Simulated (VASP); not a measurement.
Runs of VASP 6.6.1 on NiSe2. Symmetry: Fm-3m, No. 225, cubic system. The conventional cell has a = 5.896 Å, b = 5.896 Å, c = 5.896 Å, α = 90.00°, β = 90.00°, γ = 90.00°. Ni (site symmetry m-3m) is surrounded by 8 Se at 2.55 Å. Se (site symmetry -43m) has 4 Ni at 2.55 Å as nearest neighbours. The cell comes from a database or a generator and needn't be the stable form of this composition.

```tsv
level	spin	U	fixed moment (μB)	further INCAR settings	gap on the mesh (eV)	pressure (GPa)	moment (μB)
r2SCAN+U	collinear, ferromagnetic start	Ni d U = 3 eV	-	ALGO = Normal; EDIFF = 1e-07	none	6.8	1.00
r2SCAN+U	collinear, random start	Ni d U = 3 eV	-	ALGO = Normal; EDIFF = 1e-07	none	6.8	1.00
r2SCAN	collinear, zero start	-	-	ALGO = Normal; EDIFF = 1e-07	none	(a)	0.00
r2SCAN	collinear, ferromagnetic start	-	-	ALGO = Normal; EDIFF = 1e-07	none	6.9	0.76
r2SCAN+U	collinear, ferromagnetic start	Ni d U = 3 eV	2	ALGO = Normal; EDIFF = 1e-07	-	9.5	2.00
r2SCAN	collinear, random start	-	-	ALGO = Normal; EDIFF = 1e-06	none	6.9	0.76
```

Alike in all rows: task single point; potentials or basis VASP PAW PBE potentials, release 64 (Ni, Se); cell as given; k mesh 6 × 6 × 6; cutoff (eV) 520; smearing gaussian 0.05 eV.

Problem. Fill in the values left out.

Solution. (a) 6.2.

Caveats: the PAW data sets were made with another functional, which shifts forces and pressure a little; a cell with one magnetic atom can't hold antiferromagnetic order, which such compounds often take (some runs); the total moment is fixed, so each spin has its own Fermi level (some runs).

A k mesh can miss the band edges, and the runs leave out spin-orbit coupling on Se.

A gap of «none» marks a metal or a gap under the smearing width.

Wall-clock times with 3 atoms in the input: r2SCAN single point (3 runs), 1.9 to 2.6 min each; r2SCAN+U single point (3 runs), 1.9 to 3.4 min each. They ran on one MPI rank of Intel Xeon Platinum 8259CL (Skylake/Cascade Lake). Launch command: `mpirun -np 1 vasp_std > vasp.out`. This isn't a like-for-like benchmark. The hosts were shared with other jobs.
